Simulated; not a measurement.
All numbers below come from DFT PBE, scalar-relativistic, plane waves, PAW. All cells share a 420 eV cutoff and Γ-centred k meshes spaced about 0.3 Å⁻¹ or finer (0.25 for metals, 2π included). No spin polarisation.

Temperature and zero-point effects are left out.

Two forms of TaGe₄Pt were relaxed alike.

A.

```
Ta Ge Pt
1.0
     4.76438   -1.56737    0.00000
     4.76438    1.56737    0.00000
    -3.86198    0.00000    7.11768
Ta Ge Pt
1 4 1
Direct
  0.14552 0.14552 0.19277
  0.39137 0.39137 0.11723
  0.15266 0.15266 0.53455
  0.86739 0.86739 0.46981
  0.60251 0.60251 0.89131
  0.84055 0.84055 0.79432
```

B.

```
Ta Ge Pt
1.0
    -3.03628    3.03628    2.90408
     3.03628   -3.03628    2.90408
     3.03628    3.03628   -2.90408
Ta Ge Pt
1 4 1
Cartesian
  0.0000 0.0000 0.0000
  2.1097 0.9266 1.4520
  3.9629 -0.9266 1.4520
  0.9266 3.9629 1.4520
  -0.9266 2.1097 1.4520
  0.0000 0.0000 2.9041
```

Question: Which would you expect to be lower, and how large is the difference?

Answer: A is lower, by 37 meV/atom. A has space group Cm (No. 8), 17.7 Å³/atom and no gap on its mesh; B has space group I422 (No. 97), 17.8 Å³/atom and no gap. A and B both hold Ge–Ge pairs. In A, Ta is surrounded by 8 Ge at 2.69–2.76 Å, 2 Ta at 3.13 Å and 1 Pt at 3.15 Å; Ge on its first site is surrounded by 3 Ta at 2.69–2.70 Å, 2 Pt at 2.88 Å, 2 Ge at 2.93 Å and 7 Ge at 3.13–3.47 Å; Pt is surrounded by 2 Ge at 2.55 Å, 6 Ge at 2.73–2.88 Å, 2 Pt at 3.13 Å and 1 Ta at 3.15 Å; 3 more sites not described. In B, around Ta lie 8 Ge at 2.72 Å and 2 Pt at 2.90 Å; Ge has 1 Ge at 2.62 Å, 2 Pt at 2.72 Å, 2 Ta at 2.72 Å and 10 Ge at 3.26–3.44 Å; Pt has 8 Ge at 2.72 Å and 2 Ta at 2.90 Å. Both come from trial cells of a structure search.

Spin–orbit coupling, which can matter for Pt and Ta, is left out. With atoms moved at random, A came back. B had no clear such test and can be a saddle point.

Wall-clock times, where recorded: PBE cell relaxation (2 runs, 6 atoms), 2.7 to 14 min each on one thread; PBE phonon run, 12 min on 3 threads. They ran on Intel Xeon at 2.7 GHz. Launch command of the longest: `dft run input.yaml --threads 1 --pin off --max-ram 2560MiB --backend cpu --events-out ev --progress --plain --runs-dir out`. Each time covers all that its run computed. The hosts were shared, so the times are rough. The program was a development build.
